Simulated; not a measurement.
Theory: DFT PBE, scalar-relativistic, plane waves, PAW. Settings: cutoff 420 eV, Γ-centred meshes spaced at most about 0.3 Å⁻¹, and about 0.25 Å⁻¹ or finer for metals (2π included), Gaussian smearing. No spin polarisation.

All energies are static (0 K, no zero-point motion).

Problem. Order these relaxed structures of Mg3ZrN2 by energy, lowest first, with the energy over the lowest of them.
A.

```
Mg Zr N
1.0
     1.60493    0.92661   10.28684
    -1.60493    0.92661   10.28684
     0.00000   -1.85322   10.28684
Mg Zr N
3 1 2
Direct
  0.74839 0.74839 0.74839
  0.25161 0.25161 0.25161
  0.50000 0.50000 0.50000
  0.00000 0.00000 0.00000
  0.62462 0.62462 0.62462
  0.37538 0.37538 0.37538
```

B.

```
Mg Zr N
1.0
     3.18269    0.00000    0.00000
    -1.59134    2.75629    0.00000
     0.00000    0.00000   10.49573
Mg Zr N
3 1 2
Direct
  0.33333 0.66667 0.75968
  0.33333 0.66667 0.24032
  0.00000 0.00000 0.50000
  0.00000 0.00000 0.00000
  0.66667 0.33333 0.86889
  0.66667 0.33333 0.13111
```

Solution. A (0 meV/atom), B (68 meV/atom). Forms: A R-3m; B P-6m2. Counting N atoms around Mg and Zr (those within 1.25 times the shortest such distance or 1.15 times the sum of covalent radii, 1.27 where that leaves under three; a plus sign parts nearer from farther groups; the shortest distance is added where it exceeds 1.18 times the sum of covalent radii; a slash parts the counts of unlike sites): A has Mg 2 from 3.8 Å/3, Zr 6; B has Mg 3/6+6 from 4.3 Å, Zr 6. Both come from invented guesses.

Cells relaxed within their symmetry can be saddle points. Some structure types and database cells were kept out of the candidates from the start, so a known form may be missing.
